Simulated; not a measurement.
Here is an unrelaxed guess for Cd4SeS3.

```
Cd Se S
1.0
     4.10097    0.00000    0.00000
     0.00000    4.10097    0.00000
     0.00000    0.00000   11.59930
Cd Se S
4 1 3
Direct
  0.50000 0.00000 0.62500
  0.00000 0.50000 0.87500
  0.50000 0.00000 0.12500
  0.00000 0.50000 0.37500
  0.00000 0.00000 0.00000
  0.50000 0.50000 0.25000
  0.00000 0.00000 0.50000
  0.50000 0.50000 0.75000
```

All numbers below come from an electronic-structure code, DFT PBE, scalar-relativistic, plane waves, PAW. Plane waves to 420 eV, a k mesh through Γ of 4×4×2 on the computed 8-atom cell and Gaussian smearing (0.10 eV); no spin polarisation.

Energies over the elements count from the elements' standard structures at the same level, with no fitted energy shifts.

Problem. What does a single point on this coarse mesh give?

Solution. The pressure is 6.6 GPa (the mean over three directions, positive in compression), the largest force is 0.81 eV/Å, and the energy is −0.58 eV/atom against the elements. The shortest distance is 2.51 Å.

Problem. Is it a good guess?

Solution. A fair one: relaxing gains about 0.06 eV/atom in 8 ionic steps and ends at −0.648 eV/atom on the finer mesh. The symmetry stays P-4m2 (No. 115). The volume per atom grows by 10.3 %, from 24.4 to 26.9 Å³. The shortest distance goes from 2.51 Å (Cd–S and Cd–Se) to 2.57 Å (Cd–S). Conventional cell: a = 4.242 Å, c = 11.961 Å. Cd on its first site has 4 S at 2.57 Å; around Se lie 4 Cd at 2.66 Å; S on a site of symmetry 2mm is surrounded by 4 Cd at 2.57–2.58 Å; 2 more sites not described.

The last run used a 6×6×4 mesh (in the run's order of axes) for its 8-atom cell and Gaussian smearing of 0.02 eV. The reference forms of S and Se are held partly by dispersion forces, which this level lacks. The relaxation can't lower the symmetry of the start, and the grade says only how near the guess is to its own end. A structure relaxed within its symmetry needn't be a true minimum.

Wall time of the runs with 8 atoms in the input, where recorded: PBE single point, 11 s; PBE cell relaxation (2 runs), 46 s to 2.4 min each. They ran on one thread of Intel Xeon Platinum 8488C (Sapphire Rapids). Launch command: `dft run input.yaml --threads 1 --pin off --max-ram 2560MiB --backend cpu --events-out ev --progress --plain --runs-dir out`. Each time covers all that its run computed. The hosts were shared with other jobs. The program was a development build.
